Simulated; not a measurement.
A trial cell of BiS7, before relaxation:

```cif
data_structure
_symmetry_space_group_name_H-M 'P-3m1'
_symmetry_Int_Tables_number 164
_cell_length_a 7.1600
_cell_length_b 7.1600
_cell_length_c 5.1029
_cell_angle_alpha 90.000
_cell_angle_beta 90.000
_cell_angle_gamma 120.000
_cell_volume 226.56
loop_
_atom_site_label
_atom_site_type_symbol
_atom_site_symmetry_multiplicity
_atom_site_Wyckoff_symbol
_atom_site_fract_x
_atom_site_fract_y
_atom_site_fract_z
_atom_site_occupancy
Bi1 Bi 1 b 0.00000 0.00000 0.50000 1
S1 S 6 i 0.50280 0.49720 0.20105 1
S2 S 1 a 0.00000 0.00000 0.00000 1
```

Method: DFT PBE, scalar-relativistic, plane waves, PAW. Cutoff 420 eV, Gaussian smearing, Γ-centred meshes. Cell and atoms relax first on a coarse mesh, the cell is then made exact in the group found at 0.06 to 0.08 Å, and last on a converged mesh; the steps can't lower the symmetry of their start. No spin polarisation.

A guess keeps its type if space group and coordination stay and the shape of the cell changes little (axis ratios within about 15 %, angles within 6°); the volume may change.

Task: Does this structure survive the relaxation?

Result: It keeps its type. The symmetry stays P-3m1 (No. 164). The volume per atom shrinks by 12.6 %, from 28.3 to 24.8 Å³. The shortest distance goes from 2.05 Å (S–S) to 1.91 Å (S–S). The ratio c/a of the conventional cell changes by a factor of 1.05. Counting neighbours within 15 % of an atom's shortest distance, the start has Bi 2, S 1/2 and the end Bi 2, S 1/2.

Formation energies are uncorrected and refer to the elements' standard structures at the same level.

Task: At what energy does it end?

Result: +0.34 eV/atom. A positive value: parting into the elements would lower its energy.

The last run used a 6×6×6 mesh for its 8-atom cell and Gaussian smearing of 0.10 eV. No dispersion correction is applied, so the spacing and binding between layers, chains or molecules are poorly described. Spin–orbit coupling, which can matter for Bi, is left out. An odd number of electrons in the primitive cell allows no gap without spin; a larger cell or a magnetic state could open one. The reference form of S is held partly by dispersion forces, which this level lacks. A structure relaxed within its symmetry needn't be a true minimum. Another cell of the same search, in P1, lies 290 meV/atom lower, so this cell isn't the stable form at this level.

In counts of neighbours, a slash parts the counts of unlike sites.

Run times: 3 of the runs behind this (PBE cell relaxation; inputs of 8 atoms) needed 47 s to 7.7 min of wall time each, on 1 to 4 threads of Intel Xeon at 2.7 GHz. Launch command of the longest: `dft run input.yaml --threads 4 --pin off --max-ram 10240MiB --backend cpu --events-out ev --progress --plain --runs-dir out`. The hosts were shared with other jobs. The program was a development build.
